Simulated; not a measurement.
## Two states of MoF3

```
CELL_PARAMETERS angstrom
3.91666 0.00000 0.00000
0.00000 3.91666 0.00000
0.00000 0.00000 7.83333
ATOMIC_POSITIONS crystal
Mo 0.00000 0.00000 0.00000
Mo 0.00000 0.00000 0.50000
F 0.50000 0.00000 0.00000
F 0.50000 0.00000 0.50000
F 0.00000 0.50000 0.00000
F 0.00000 0.50000 0.50000
F 0.00000 0.00000 0.25000
F 0.00000 0.00000 0.75000
```

The numbers come from plane-wave PAW DFT: PBE, with U_eff = 0.69 eV on Mo d (all-electron-ortho-atomic projectors), 420 eV, 6×6×3 Γ-centred k points, fermi-dirac occupations (width 0.1 eV). Nothing was relaxed.

State A: no moments (no spin polarisation). State B: Mo1 up, Mo2 down (collinear spin).

Problem. Which state is lower, and how do they differ?

Solution. State B is lower by 183.8 meV an atom at zero smearing; in free energy at this smearing B lies -166.7 meV an atom from A.

```tsv
state	free energy (meV/atom)	largest moment in a small sphere (μB)	net moment (μB/cell)	gap on mesh (eV)	pressure (GPa)	largest force (eV/Å)
A	166.7	0.00	0.00	metal	14.8	0.00
B	0.0	1.51	0.00	0.30	21.4	0.00
```

Origin: a known structure type with other elements, at an estimated volume, so it need not be a known compound. Caveats: atoms or cell far from equilibrium; the gap is not wide against the smearing.

Run times: of two timed runs behind this (inputs of 8 atoms), the shorter took 70 s of wall time and the longer 94 s, on one thread (processor not recorded). The program was a development build.
